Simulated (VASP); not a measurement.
# GePt in VASP: a series of runs

The runs below take GePt through single point, with PBE.

Everything below comes from runs of VASP 6.6.1. Logs are shortened: lines on timing, memory, paths and dates and some standing lists are left out, and cuts for length are marked.

## Step 1: Starting point

The cell holds a slab with vacuum, 8 atoms: a = 6.115 Å, b = 5.778 Å, c = 13.275 Å, α = 90.00°, β = 90.00°, γ = 89.89°.

The cell was built by a generator and needn't be a form met in nature.

## Step 2: Single point, PBE

Input file INCAR:

```
SYSTEM = GePt
PREC = Accurate
ENCUT = 520
EDIFF = 1E-6
ISMEAR = 0
SIGMA = 0.1
LREAL = .False.
LASPH = .True.
NELM = 60
ALGO = Fast
ISIF = 2
LWAVE = .False.
LCHARG = .False.
GGA = PE
NBANDS = 58
```

Input file KPOINTS:

```
Automatic mesh
0
Gamma
  3 3 1
  0 0 0
```

Input file POSCAR:

```
GePt
1.0
    6.1147910000      0.0000000000      0.0000000000
    0.0114860000      5.7776630000      0.0000000000
    0.0000000000      0.0000000000     13.2748540000
Pt Ge
4 4
Direct
    0.1833365951      0.0180252812      0.0653037691
    0.7222361482      0.4968571203      0.2119922374
    0.2959964632      0.4978661788      0.0668464602
    0.8116788834      0.0134310360      0.2073706423
    0.5990724440      0.1841556006      0.0680645527
    0.0855912824      0.3120491797      0.2156173620
    0.9096580883      0.6880470529      0.0722913412
    0.4070456044      0.8372106507      0.2090804163
```

Potentials or basis: VASP PAW PBE potentials, release 64 (Pt, Ge_d).

On the command line:

```
$ cat potpaw_PBE.64/Pt/POTCAR potpaw_PBE.64/Ge_d/POTCAR > POTCAR
$ mpirun -np 1 vasp_std > vasp.out
```

OUTCAR:

```text
SYSTEM = GePt
   PREC = Accurate
   ENCUT = 520
   EDIFF = 1E-6
   ISMEAR = 0
   LREAL = .False.
   LASPH = .True.
   NELM = 60
   ISIF = 2
   GGA = PE

 ion  position               nearest neighbor table
   1  0.183  0.018  0.065-   7 2.54   8 2.57   6 2.69   5 2.72   3 2.86   4 2.95   3 3.08
   2  0.722  0.497  0.212-   7 2.44   6 2.46   5 2.74   8 2.75   4 2.85   4 3.04   3 3.24
   3  0.296  0.498  0.067-   5 2.59   6 2.59   7 2.60   8 2.81   1 2.86   1 3.08   2 3.24
   4  0.812  0.013  0.207-   6 2.41   5 2.47   7 2.67   8 2.68   2 2.85   1 2.95   2 3.04
   5  0.599  0.184  0.068-   4 2.47   3 2.59   1 2.72   2 2.74
   6  0.086  0.312  0.216-   4 2.41   2 2.46   3 2.59   1 2.69
   7  0.910  0.688  0.072-   2 2.44   1 2.54   3 2.60   4 2.67
   8  0.407  0.837  0.209-   1 2.57   4 2.68   2 2.75   3 2.81

  LATTYP: Found a simple monoclinic cell.
 ALAT       =     5.7776744171
 B/A-ratio  =     2.2976119874
 C/A-ratio  =     1.0583481447
 COS(beta)  =    -0.0019879971

  Lattice vectors:

 A1 = (   0.0114860000,   5.7776630000,   0.0000000000)
 A2 = (   0.0000000000,   0.0000000000, -13.2748540000)
 A3 = (  -6.1147910000,   0.0000000000,   0.0000000000)

Analysis of symmetry for initial positions (statically):
=====================================================================
 Subroutine PRICEL returns:
 Original cell was already a primitive cell.

 Routine SETGRP: Setting up the symmetry group for a
 simple monoclinic supercell.

 Subroutine GETGRP returns: Found  1 space group operations
 (whereof  1 operations were pure point group operations)
 out of a pool of  4 trial point group operations.

The static configuration has the point symmetry C_1 .

Analysis of symmetry for dynamics (positions and initial velocities):
=====================================================================
 Subroutine PRICEL returns:
 Original cell was already a primitive cell.

 Routine SETGRP: Setting up the symmetry group for a
 simple monoclinic supercell.

 Subroutine GETGRP returns: Found  1 space group operations
 (whereof  1 operations were pure point group operations)
 out of a pool of  4 trial point group operations.

The dynamic configuration has the point symmetry C_1 .

 Subroutine INISYM returns: Found  1 space group operations
 (whereof  1 operations are pure point group operations),
 and found     1 'primitive' translations

----------------------------------------------------------------------------------------

                                     Primitive cell

  volume of cell :     468.9900

  direct lattice vectors                    reciprocal lattice vectors
     6.114791000  0.000000000  0.000000000     0.163537887 -0.000325113  0.000000000
     0.011486000  5.777663000  0.000000000     0.000000000  0.173080361  0.000000000
     0.000000000  0.000000000 13.274854000     0.000000000  0.000000000  0.075330395

  length of vectors
     6.114791000  5.777674417 13.274854000     0.163538210  0.173080361  0.075330395

  position of ions in fractional coordinates (direct lattice)
     0.183336595  0.018025281  0.065303769
     0.722236148  0.496857120  0.211992237
     0.295996463  0.497866179  0.066846460
     0.811678883  0.013431036  0.207370642
     0.599072444  0.184155601  0.068064553
     0.085591282  0.312049180  0.215617362
     0.909658088  0.688047053  0.072291341
     0.407045604  0.837210651  0.209080416

  ion indices of the primitive-cell ions
   primitive index   ion index
                 1           1
                 2           2
                 3           3
                 4           4
                 5           5
                 6           6
                 7           7
                 8           8

----------------------------------------------------------------------------------------

 KPOINTS: Automatic mesh

Automatic generation of k-mesh.
 Grid dimensions read from file:
 generate k-points for:    3    3    1

 Generating k-lattice:

  Cartesian coordinates                     Fractional coordinates (reciprocal lattice)
     0.054512629 -0.000108371  0.000000000     0.333333333  0.000000000  0.000000000
     0.000000000  0.057693454  0.000000000     0.000000000  0.333333333  0.000000000
     0.000000000  0.000000000  0.075330395     0.000000000  0.000000000  1.000000000

  Length of vectors
     0.054512737  0.057693454  0.075330395

  Shift w.r.t. Gamma in fractional coordinates (k-lattice)
     0.000000000  0.000000000  0.000000000

 Subroutine IBZKPT returns following result:
 ===========================================

 Found      5 irreducible k-points:

 Following reciprocal coordinates:
            Coordinates               Weight
  0.000000  0.000000  0.000000      1.000000
  0.333333  0.000000  0.000000      2.000000
  0.000000  0.333333  0.000000      2.000000
  0.333333  0.333333  0.000000      2.000000
 -0.333333  0.333333  0.000000      2.000000
   k-points           NKPTS =      5   k-points in BZ     NKDIM =      5   number of bands    NBANDS=     58
   number of dos      NEDOS =    301   number of ions     NIONS =      8
   total plane-waves  NPLWV = 230400
   dimension x,y,z NGX =    48 NGY =   48 NGZ =  100
   dimension x,y,z NGXF=    96 NGYF=   96 NGZF=  200
   ions per type =               4   4
   NGX,Y,Z   is equivalent  to a cutoff of  13.05, 13.81, 12.52 a.u.
   NGXF,Y,Z  is equivalent  to a cutoff of  26.10, 27.62, 25.05 a.u.
 SYSTEM =  GePt
   PREC   = accura    normal or accurate (medium, high low for compatibility)
   ISTART =      0    job   : 0-new  1-cont  2-samecut
   ICHARG =      2    charge: 1-file 2-atom 10-const
   ISPIN  =      1    spin polarized calculation?
   LNONCOLLINEAR =      F non collinear calculations
   LSORBIT =      F    spin-orbit coupling
   LASPH  =      T    aspherical Exc in radial PAW
   ENCUT  =  520.0 eV  38.22 Ry    6.18 a.u.  11.37 10.74 24.68*2*pi/ulx,y,z
   NELM   =     60;   NELMIN=  2; NELMDL= -5     # of ELM steps
   EDIFF  = 0.1E-05   stopping-criterion for ELM
   LREAL  =      F    real-space projection
   EDIFFG = 0.1E-04   stopping-criterion for IOM
   NSW    =      0    number of steps for IOM
   IBRION =     -1    ionic relax: 0-MD 1-quasi-New 2-CG
   NFREE  =      0    steps in history (QN), initial steepest desc. (CG)
   ISIF   =      2    stress and relaxation
   ISYM   =      2    0-nonsym 1-usesym 2-fastsym
   POTIM  = 0.5000    time-step for ionic-motion
   TEBEG  =    0.0;   TEEND  =   0.0 temperature during run
   PSTRESS=    0.0 pullay stress
   NELECT =      96.0000    total number of electrons
   NUPDOWN=      -1.0000    fix difference up-down
   EMIN   =  10.00;   EMAX   =-10.00  energy-range for DOS
   EFERMI =   0.00;   METHOD = LEGACY
   ISMEAR =     0;   SIGMA  =   0.10  broadening in eV -4-tet -1-fermi 0-gaus
   EFERMI_NEDOS =   21; number of points for ismear=-14 and -15
   IALGO  =     68    algorithm
   IMIX   =      4    mixing-type and parameters
     AMIX     =   0.40;   BMIX     =  1.00
     AMIX_MAG =   1.60;   BMIX_MAG =  1.00
  volume/ion in A,a.u.               =      58.62       395.61
  Fermi-wavevector in a.u.,A,eV,Ry     =   0.964815  1.823236 12.665228  0.930868
  Thomas-Fermi vector in A             =   2.094479
   LORBIT       =      0    0 simple, 1 ext, 2 COOP (PROOUT), +10 PAW based schemes
   GGA     = PE    functional components
   LHFCALC =     F    Hartree Fock is set to
   AEXX    =    0.0000 exact exchange contribution
   IVDW    =     0    specifies the selected vdW correction
   LEPSILON=     F    determine dielectric tensor
   LRPA    =     F    only Hartree local field effects (RPA)
 non-spin polarized calculation
 RMM-DIIS sequential band-by-band and
 Gauss-broadening in eV      SIGMA  =   0.10
  energy-cutoff  :      520.00
  volume of cell :      468.99
 maximum number of plane-waves:     12647
 NGX is ok and might be reduce to    48
   NGX = 23   NGY = 21   NGZ = 49

 number of electron      96.0000003 magnetization

 Free energy of the ion-electron system (eV)
  ---------------------------------------------------
  ext. energy  EPLUGINS =         0.00000000
  ---------------------------------------------------
  free energy    TOTEN  =       -40.61298491 eV

  energy without entropy =      -40.59226902  energy(sigma->0) =      -40.60262696

 E-fermi :  -1.0760     XC(G=0):  -4.8539

 val. band max:       -1.0995353883   @ k =   0.0000   0.3333   0.0000
 cond. band min:      -0.8783667904   @ k =   0.0000   0.3333   0.0000
 fundamental gap:      0.2211685979
 Fermi energy:        -1.0759710176

 k-point     1 :       0.0000    0.0000    0.0000
  band No.  band energies     occupation
      1     -25.5559      2.00000
      2     -25.5431      2.00000
      3     -25.5160      2.00000
      4     -25.5012      2.00000
      5     -25.4961      2.00000
      6     -25.4880      2.00000
[... 50 lines left out ...]
     57       2.5466      0.00000
     58       3.6903      0.00000

 k-point     2 :       0.3333    0.0000    0.0000
  band No.  band energies     occupation
      1     -25.5558      2.00000
      2     -25.5431      2.00000
      3     -25.5158      2.00000
      4     -25.5011      2.00000
      5     -25.4962      2.00000
      6     -25.4880      2.00000
[... 50 lines left out ...]
     57       3.7753      0.00000
     58       3.8169      0.00000

 k-point     3 :       0.0000    0.3333    0.0000
  band No.  band energies     occupation
      1     -25.5556      2.00000
      2     -25.5432      2.00000
      3     -25.5157      2.00000
      4     -25.5012      2.00000
      5     -25.4963      2.00000
      6     -25.4881      2.00000
[... 50 lines left out ...]
     57       2.9375      0.00000
     58       3.8125      0.00000

 k-point     4 :       0.3333    0.3333    0.0000
  band No.  band energies     occupation
      1     -25.5557      2.00000
      2     -25.5432      2.00000
      3     -25.5157      2.00000
      4     -25.5012      2.00000
      5     -25.4964      2.00000
      6     -25.4883      2.00000
[... 50 lines left out ...]
     57       3.0953      0.00000
     58       3.8233      0.00000

 k-point     5 :      -0.3333    0.3333    0.0000
  band No.  band energies     occupation
      1     -25.5557      2.00000
      2     -25.5432      2.00000
      3     -25.5159      2.00000
      4     -25.5011      2.00000
      5     -25.4964      2.00000
      6     -25.4883      2.00000
[... 50 lines left out ...]
     57       3.0083      0.00000
     58       3.6867      0.00000

------------------------ aborting loop because EDIFF is reached ----------------------------------------

  FORCE on cell =-STRESS in cart. coord.  units (eV):
  Direction    XX          YY          ZZ          XY          YZ          ZX
  --------------------------------------------------------------------------------------
  -------------------------------------------------------------------------------------
  Total       -5.9115779     -8.4333075     -2.3673515      0.7987522     -1.6722869     -0.8253601
  in kB      -20.1953053    -28.8101115     -8.0874153      2.7287205     -5.7129155     -2.8196193
  external PRESSURE =     -19.0309441 kB  Pullay stress =       0.0000000 kB

 VOLUME and BASIS-vectors are now :
 -----------------------------------------------------------------------------
  energy-cutoff  :      520.00
  volume of cell :      468.99
      direct lattice vectors                 reciprocal lattice vectors
     6.114791000  0.000000000  0.000000000     0.163537887 -0.000325113  0.000000000
     0.011486000  5.777663000  0.000000000     0.000000000  0.173080361  0.000000000
     0.000000000  0.000000000 13.274854000     0.000000000  0.000000000  0.075330395

 POSITION                                       TOTAL-FORCE (eV/Angst)
 -----------------------------------------------------------------------------------
      1.12127      0.10414      0.86690         0.994500     -0.082456      0.847451
      4.42203      2.87067      2.81417        -0.593428      0.353970     -0.648062
      1.81568      2.87650      0.88738        -0.342148      0.305263      1.118122
      4.96340      0.07760      2.75282        -1.185047     -1.184418     -0.405816
      3.66532      1.06399      0.90355        -0.542241      0.575353     -0.419114
      0.52696      1.80291      2.86229         1.104690      0.399380     -0.002140
      5.57027      3.97530      0.95966         0.379070      0.138342     -0.370339
      2.49861      4.83712      2.77551         0.184604     -0.505433     -0.120102
 -----------------------------------------------------------------------------------
    total drift:                                0.001327      0.000407     -0.002201

  FREE ENERGIE OF THE ION-ELECTRON SYSTEM (eV)
  ---------------------------------------------------
  free  energy   TOTEN  =       -40.6129849056 eV

  energy  without entropy=      -40.5922690206  energy(sigma->0) =      -40.60262696
```

It took 3.2 min on 1 thread of Intel Xeon 6975P-C (Granite Rapids), shared host; peak memory 0.54 GiB.

Results:

```
Free energy            : -40.6130 eV
Largest force          : 1.724 eV/Å
Band gap on the k mesh : none (metal or under the smearing width)
```

Forces in eV/Å, atoms in the order of the input:
```
Pt   0.995 -0.082  0.847
Pt  -0.593  0.354 -0.648
Pt  -0.342  0.305  1.118
Pt  -1.185 -1.184 -0.406
Ge  -0.542  0.575 -0.419
Ge   1.105  0.399 -0.002
Ge   0.379  0.138 -0.370
Ge   0.185 -0.505 -0.120
```

Caveat: the k mesh is coarse (spacing up to 0.36 Å⁻¹), so the values aren't converged. The run has no spin-orbit coupling, so splittings on Pt are missing.

## Step 3: Single point, PBE

Input file INCAR:

```
SYSTEM = GePt
PREC     = Accurate       ! precision mode
ENCUT    = 520            ! plane-wave cutoff, eV
EDIFF    = 1E-7           ! SCF threshold, eV
ISMEAR   = 0              ! smearing method
SIGMA    = 0.1            ! smearing width, eV
LREAL    = .False.        ! projectors in reciprocal space
LASPH    = .True.         ! aspherical terms in the spheres
NELM     = 60             ! most SCF steps
ALGO     = Fast           ! electronic algorithm
ISIF     = 2              ! what is computed and relaxed
LWAVE    = .False.        ! write WAVECAR
LCHARG   = .False.        ! write CHGCAR
GGA      = PE             ! functional
NBANDS   = 58             ! bands
```

Input file KPOINTS:

```
regular mesh
0
Gamma
  3 3 1
  0 0 0
```

Input file POSCAR:

```
GePt
1.0
    6.1147910000      0.0000000000      0.0000000000
    0.0114860000      5.7776630000      0.0000000000
    0.0000000000      0.0000000000     13.2748540000
Pt Ge
4 4
Direct
    0.1839565107      0.0188389319      0.0653789488
    0.7212331870      0.4971965308      0.2119003343
    0.2968062520      0.4973708228      0.0670900787
    0.8112495974      0.0132563980      0.2069858546
    0.5988785907      0.1835785507      0.0685586448
    0.0873778245      0.3114108594      0.2158523175
    0.9087533249      0.6882594225      0.0723076879
    0.4063645328      0.8369155487      0.2087592074
```

Potentials or basis: VASP PAW PBE potentials, release 64 (Pt, Ge_d).

On the command line:

```
$ cat potpaw_PBE.64/Pt/POTCAR potpaw_PBE.64/Ge_d/POTCAR > POTCAR
$ mpirun -np 1 vasp_std > vasp.out
```

Wall time 3.7 min (1 thread of Intel Xeon 6975P-C (Granite Rapids), shared host); peak memory 0.55 GiB.

Results (log left out):

```
Free energy            : -40.6328 eV
Largest force          : 1.639 eV/Å
Band gap on the k mesh : none (metal or under the smearing width)
```

Forces on the atoms (eV/Å):
```
Pt   0.953 -0.123  0.839
Pt  -0.504  0.302 -0.645
Pt  -0.366  0.343  1.106
Pt  -1.114 -1.147 -0.362
Ge  -0.546  0.607 -0.474
Ge   0.964  0.410 -0.001
Ge   0.422  0.129 -0.375
Ge   0.192 -0.521 -0.088
```

Levels at points of the mesh, in eV from the Fermi level:
```tsv
k point	band 46	band 47	band 48	band 49	band 50	band 51
(0.00, 0.00, 0.00)	-0.47	-0.12	0.45	0.65	0.81	1.11
```

Caveat: the k mesh is coarse (spacing up to 0.36 Å⁻¹), so the values aren't converged. Spin-orbit coupling is left out, which matters for the levels of Pt.

(Continued in part 2 of 2.)
